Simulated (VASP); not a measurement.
# Be4H (Immm) in VASP: reference runs

Aim: a first look at Be4H with PBE, on the cell as given.

Everything below comes from runs of VASP 6.6.1. Logs are shortened: lines on timing, memory, paths and dates and some standing lists are left out, and cuts for length are marked.

## (1) The crystal as given

The structure is orthorhombic, space group Immm (No. 71). Conventional cell: a = 2.713 Å, b = 4.506 Å, c = 5.199 Å, α = 90.00°, β = 90.00°, γ = 90.00°. Around Be (site symmetry m) lie 4 Be at 1.64 to 1.77 Å. Around H (site symmetry mmm) lie 12 Be at 1.99 to 2.10 Å.

The cell was built by a generator and needn't be a form met in nature.

## (2) Single point, PBE

File INCAR:

```
PREC = Accurate ; ENCUT = 520
EDIFF = 1E-7 ; ISMEAR = -1
SIGMA = 0.05 ; LREAL = F
LASPH = T ; NELM = 80
ALGO = Normal ; ISIF = 2
LWAVE = F ; LCHARG = F
GGA = PE ; NBANDS = 12
```

File KPOINTS:

```
Automatic mesh
0
Gamma
  11 11 11
```

File POSCAR:

```
Be4H
1.0
   -1.3567242900      2.2531231400      2.5993848800
    1.3567242900     -2.2531231400      2.5993848800
    1.3567242900      2.2531231400     -2.5993848800
Be H
4 1
Direct
    0.5380028500      0.3421335800      0.1958692700
    0.1462643100      0.3421335800      0.8041307300
    0.8537356900      0.6578664200      0.1958692700
    0.4619971500      0.6578664200      0.8041307300
    0.0000000000      0.0000000000      0.0000000000
```

Potentials or basis: VASP PAW PBE potentials, release 64 (Be, H).

Launch:

```sh
$ cat potpaw_PBE.64/Be/POTCAR potpaw_PBE.64/H/POTCAR > POTCAR
$ mpirun -np 1 vasp_std > vasp.out
```

OUTCAR:

```text
PREC = Accurate
   ENCUT = 520
   EDIFF = 1E-7
   ISMEAR = -1
   LREAL = F
   LASPH = T
   NELM = 80
   ISIF = 2
   GGA = PE

 ion  position               nearest neighbor table
   1  0.538  0.342  0.196-   3 1.64   4 1.73   4 1.73   2 1.77
   2  0.146  0.342  0.804-   4 1.64   3 1.73   3 1.73   1 1.77
   3  0.854  0.658  0.196-   1 1.64   2 1.73   2 1.73   4 1.77
   4  0.462  0.658  0.804-   2 1.64   1 1.73   1 1.73   3 1.77
   5  0.000  0.000  0.000-

  LATTYP: Found a body centered orthorhombic cell.
 ALAT       =     2.7134485800
 B/A-ratio  =     1.6607081900
 C/A-ratio  =     1.9159271336

  Lattice vectors:

 A1 = (  -1.3567242900,   2.2531231400,   2.5993848800)
 A2 = (   1.3567242900,  -2.2531231400,   2.5993848800)
 A3 = (   1.3567242900,   2.2531231400,  -2.5993848800)

Analysis of symmetry for initial positions (statically):
=====================================================================
 Subroutine PRICEL returns:
 Original cell was already a primitive cell.

 Routine SETGRP: Setting up the symmetry group for a
 body centered orthorhombic supercell.

 Subroutine GETGRP returns: Found  8 space group operations
 (whereof  8 operations were pure point group operations)
 out of a pool of  8 trial point group operations.

The static configuration has the point symmetry D_2h.

Analysis of symmetry for dynamics (positions and initial velocities):
=====================================================================
 Subroutine PRICEL returns:
 Original cell was already a primitive cell.

 Routine SETGRP: Setting up the symmetry group for a
 body centered orthorhombic supercell.

 Subroutine GETGRP returns: Found  8 space group operations
 (whereof  8 operations were pure point group operations)
 out of a pool of  8 trial point group operations.

The dynamic configuration has the point symmetry D_2h.

 Subroutine INISYM returns: Found  8 space group operations
 (whereof  8 operations are pure point group operations),
 and found     1 'primitive' translations

----------------------------------------------------------------------------------------

                                     Primitive cell

  volume of cell :      31.7839

  direct lattice vectors                    reciprocal lattice vectors
    -1.356724290  2.253123140  2.599384880     0.000000000  0.221914192  0.192353200
     1.356724290 -2.253123140  2.599384880     0.368534715  0.000000000  0.192353200
     1.356724290  2.253123140 -2.599384880     0.368534715  0.221914192  0.000000000

  length of vectors
     3.697846189  3.697846189  3.697846189     0.293676118  0.415713351  0.430190359

  position of ions in fractional coordinates (direct lattice)
     0.538002850  0.342133580  0.195869270
     0.146264310  0.342133580  0.804130730
     0.853735690  0.657866420  0.195869270
     0.461997150  0.657866420  0.804130730
     0.000000000  0.000000000  0.000000000

  ion indices of the primitive-cell ions
   primitive index   ion index
                 1           1
                 2           2
                 3           3
                 4           4
                 5           5

----------------------------------------------------------------------------------------

 KPOINTS: Automatic mesh

Automatic generation of k-mesh.
 Grid dimensions read from file:
 generate k-points for:   11   11   11

 Generating k-lattice:

  Cartesian coordinates                     Fractional coordinates (reciprocal lattice)
     0.000000000  0.020174017  0.017486655     0.090909091  0.000000000 -0.000000000
     0.033503156  0.000000000  0.017486655     0.000000000  0.090909091  0.000000000
     0.033503156  0.020174017  0.000000000    -0.000000000  0.000000000  0.090909091

  Length of vectors
     0.026697829  0.037792123  0.039108214

  Shift w.r.t. Gamma in fractional coordinates (k-lattice)
     0.000000000  0.000000000  0.000000000

 Subroutine IBZKPT returns following result:
 ===========================================

 Found    216 irreducible k-points:

 Following reciprocal coordinates:
            Coordinates               Weight
  0.000000  0.000000  0.000000      1.000000
  0.090909 -0.000000  0.000000      4.000000
  0.181818  0.000000  0.000000      4.000000
  0.272727 -0.000000  0.000000      4.000000
  0.363636  0.000000  0.000000      4.000000
  0.454545  0.000000  0.000000      4.000000
[... 16 lines left out ...]
  0.454545  0.181818  0.000000      8.000000
 -0.454545  0.181818  0.000000      8.000000
 [... further k-points ...]
   k-points           NKPTS =    216   k-points in BZ     NKDIM =    216   number of bands    NBANDS=     12
   number of dos      NEDOS =    301   number of ions     NIONS =      5
   total plane-waves  NPLWV =  21952
   dimension x,y,z NGX =    28 NGY =   28 NGZ =   28
   dimension x,y,z NGXF=    56 NGYF=   56 NGZF=   56
   ions per type =               4   1
   NGX,Y,Z   is equivalent  to a cutoff of  12.59, 12.59, 12.59 a.u.
   NGXF,Y,Z  is equivalent  to a cutoff of  25.18, 25.18, 25.18 a.u.
 SYSTEM =  unknown system
   PREC   = accura    normal or accurate (medium, high low for compatibility)
   ISTART =      0    job   : 0-new  1-cont  2-samecut
   ICHARG =      2    charge: 1-file 2-atom 10-const
   ISPIN  =      1    spin polarized calculation?
   LNONCOLLINEAR =      F non collinear calculations
   LSORBIT =      F    spin-orbit coupling
   LASPH  =      T    aspherical Exc in radial PAW
   ENCUT  =  520.0 eV  38.22 Ry    6.18 a.u.   6.88  6.88  6.88*2*pi/ulx,y,z
   NELM   =     80;   NELMIN=  2; NELMDL= -5     # of ELM steps
   EDIFF  = 0.1E-06   stopping-criterion for ELM
   LREAL  =      F    real-space projection
   EDIFFG = 0.1E-05   stopping-criterion for IOM
   NSW    =      0    number of steps for IOM
   IBRION =     -1    ionic relax: 0-MD 1-quasi-New 2-CG
   NFREE  =      0    steps in history (QN), initial steepest desc. (CG)
   ISIF   =      2    stress and relaxation
   ISYM   =      2    0-nonsym 1-usesym 2-fastsym
   POTIM  = 0.5000    time-step for ionic-motion
   TEBEG  =    0.0;   TEEND  =   0.0 temperature during run
   PSTRESS=    0.0 pullay stress
   NELECT =       9.0000    total number of electrons
   NUPDOWN=      -1.0000    fix difference up-down
   EMIN   =  10.00;   EMAX   =-10.00  energy-range for DOS
   EFERMI =   0.00;   METHOD = LEGACY
   ISMEAR =    -1;   SIGMA  =   0.05  broadening in eV -4-tet -1-fermi 0-gaus
   EFERMI_NEDOS =   21; number of points for ismear=-14 and -15
   IALGO  =     38    algorithm
   IMIX   =      4    mixing-type and parameters
     AMIX     =   0.40;   BMIX     =  1.00
     AMIX_MAG =   1.60;   BMIX_MAG =  1.00
  volume/ion in A,a.u.               =       6.36        42.90
  Fermi-wavevector in a.u.,A,eV,Ry     =   1.075028  2.031509 15.724065  1.155686
  Thomas-Fermi vector in A             =   2.210873
   LORBIT       =      0    0 simple, 1 ext, 2 COOP (PROOUT), +10 PAW based schemes
   GGA     = PE    functional components
   LHFCALC =     F    Hartree Fock is set to
   AEXX    =    0.0000 exact exchange contribution
   IVDW    =     0    specifies the selected vdW correction
   LEPSILON=     F    determine dielectric tensor
   LRPA    =     F    only Hartree local field effects (RPA)
 non-spin polarized calculation
  energy-cutoff  :      520.00
  volume of cell :       31.78
 maximum number of plane-waves:       868
   NGX = 13   NGY = 13   NGZ = 13

 number of electron       9.0000000 magnetization

 Free energy of the ion-electron system (eV)
  ---------------------------------------------------
  ext. energy  EPLUGINS =         0.00000000
  ---------------------------------------------------
  free energy    TOTEN  =        -8.16325796 eV

  energy without entropy =       -8.15548649  energy(sigma->0) =       -8.15937222

 E-fermi :   6.5585     XC(G=0): -10.8535

 val. band max:        6.5521845071   @ k =  -0.4545  -0.3636   0.0909
 cond. band min:       6.5596535120   @ k =   0.3636   0.2727   0.0000
 fundamental gap:      0.0074690049
 Fermi energy:         6.5585342935

 k-point     1 :       0.0000    0.0000    0.0000
  band No.  band energies     occupation
      1      -5.1456      2.00000
      2       3.8134      2.00000
      3       4.1010      2.00000
      4       4.9164      2.00000
      5       6.7214      0.07410
      6       8.8083      0.00000
      7      11.5563      0.00000
      8      12.1843      0.00000
      9      13.2281      0.00000
     10      15.0036      0.00000
     11      15.2944      0.00000
     12      17.8426      0.00000

 k-point     2 :       0.0909   -0.0000    0.0000
  band No.  band energies     occupation
      1      -5.0730      2.00000
      2       2.7405      2.00000
      3       4.3529      2.00000
      4       5.4039      2.00000
      5       7.2363      0.00000
      6       8.6713      0.00000
      7      11.4245      0.00000
      8      12.0487      0.00000
      9      13.0998      0.00000
     10      15.2356      0.00000
     11      15.6638      0.00000
     12      17.4647      0.00000

 k-point     3 :       0.1818    0.0000    0.0000
  band No.  band energies     occupation
      1      -4.8572      2.00000
      2       1.3959      2.00000
      3       4.4389      2.00000
      4       5.9319      1.99999
      5       7.8589      0.00000
      6       8.9702      0.00000
      7      11.1093      0.00000
      8      11.7693      0.00000
      9      12.7084      0.00000
     10      15.6492      0.00000
     11      16.6014      0.00000
     12      17.1606      0.00000
[... 286 lines left out ...]
 k-point    23 :       0.4545    0.1818    0.0000
  band No.  band energies     occupation
      1      -2.9966      2.00000
      2      -1.2000      2.00000
      3       4.1682      2.00000
      4       6.4402      1.82863
      5       7.5130      0.00000
      6       8.3044      0.00000
      7       9.2060      0.00000
      8      11.0269      0.00000
      9      13.2066      0.00000
     10      17.5079      0.00000
     11      18.6069      0.00000
     12      20.7937      0.00000

 k-point    24 :      -0.4545    0.1818    0.0000
  band No.  band energies     occupation
      1      -3.4074      2.00000
      2      -0.5202      2.00000
      3       3.8341      2.00000
      4       6.6202      0.45142
      5       8.0904      0.00000
      6       8.5083      0.00000
      7       9.3739      0.00000
      8      10.5577      0.00000
      9      12.6159      0.00000
     10      15.9741      0.00000
     11      18.7356      0.00000
     12      19.7888      0.00000

 [... further k-points ...]

------------------------ aborting loop because EDIFF is reached ----------------------------------------

  FORCE on cell =-STRESS in cart. coord.  units (eV):
  Direction    XX          YY          ZZ          XY          YZ          ZX
  --------------------------------------------------------------------------------------
  -------------------------------------------------------------------------------------
  Total       12.2708840      5.6912528     23.4807601     -0.0000000      0.0000000      0.0000000
  in kB      618.5564274    286.8873184   1183.6290760     -0.0000000      0.0000000      0.0000000
  external PRESSURE =     696.3576073 kB  Pullay stress =       0.0000000 kB

 VOLUME and BASIS-vectors are now :
 -----------------------------------------------------------------------------
  energy-cutoff  :      520.00
  volume of cell :       31.78
      direct lattice vectors                 reciprocal lattice vectors
    -1.356724290  2.253123140  2.599384880     0.000000000  0.221914192  0.192353200
     1.356724290 -2.253123140  2.599384880     0.368534715  0.000000000  0.192353200
     1.356724290  2.253123140 -2.599384880     0.368534715  0.221914192  0.000000000

 POSITION                                       TOTAL-FORCE (eV/Angst)
 -----------------------------------------------------------------------------------
      0.00000      0.88264      1.77867        -0.000000      0.379831     -0.670050
      1.35672      1.37049     -0.82071        -0.000000     -0.379831     -0.670050
     -0.00000      0.88264      3.42010         0.000000      0.379831      0.670050
      1.35672      1.37049      0.82071         0.000000     -0.379831      0.670050
      0.00000      0.00000      0.00000         0.000000      0.000000     -0.000000
 -----------------------------------------------------------------------------------
    total drift:                                0.000000      0.000000      0.000000

  FREE ENERGIE OF THE ION-ELECTRON SYSTEM (eV)
  ---------------------------------------------------
  free  energy   TOTEN  =        -8.1632579637 eV

  energy  without entropy=       -8.1554864857  energy(sigma->0) =       -8.15937222
```

Run time: 1.9 min. Hardware: 1 thread of Intel Xeon Platinum 8259CL at 2.50GHz (Skylake/Cascade Lake), shared host; peak memory 0.2 GiB.

What came out:

```
Free energy            : -8.1633 eV
Pressure               : 69.6 GPa
Largest force          : 0.770 eV/Å
Band gap on the k mesh : none (metal or under the smearing width)
```

Forces in eV/Å, atoms in the order of the input:
```
Be   0.000  0.380 -0.670
Be   0.000 -0.380 -0.670
Be   0.000  0.380  0.670
Be   0.000 -0.380  0.670
H    0.000  0.000  0.000
```

Caveat: the pressure on the cell as given is tens of GPa.
